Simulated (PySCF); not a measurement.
Cost against size for one kind of job: PBE0-D3(BJ)/def2-SVP geometry optimisation, gas phase (PySCF 2.14.0); work: geometry optimisation from a GFN2-xTB start. Hardware: Arm Neoverse V1, one thread, on a shared host. Other jobs ran on the host; a repeat could differ by tens of per cent or more.

```tsv
species (SMILES)	atoms	electrons	basis functions	SCF cycles	gradient evaluations	wall time
[CH2]NC (doublet state)	9	25	72	39	6	11 s
F[Si](F)(Cl)Cl	5	66	82	26	4	?
C1COCCN1	15	48	129	25	4	24 s
C[N](C=O)[GeH2][AsH2]	14	100	160	98	14	3.5 min
C[O+]([BH2-]Br)CC(F)(F)F	16	100	179	100	14	?
```

Question: Estimate the withheld figures.

Answer: `F[Si](F)(Cl)Cl`: 9.9 s; `C[O+]([BH2-]Br)CC(F)(F)F`: 4.2 min.

Question: With all rows, how does the wall time grow with the number of basis functions N?

Answer: A straight line through log(time) against log(N) has slope 3.7 between N = 72 and 179, and the rows scatter about it by a factor of about 1.9 (standard error of the fit). This is a fit to these rows, whose iteration counts differ, not the method's formal scaling.

Question: Which species took longest, and how many times the shortest run?

Answer: `C[O+]([BH2-]Br)CC(F)(F)F`, at 4.2 min: about 25 times the shortest (9.9 s).
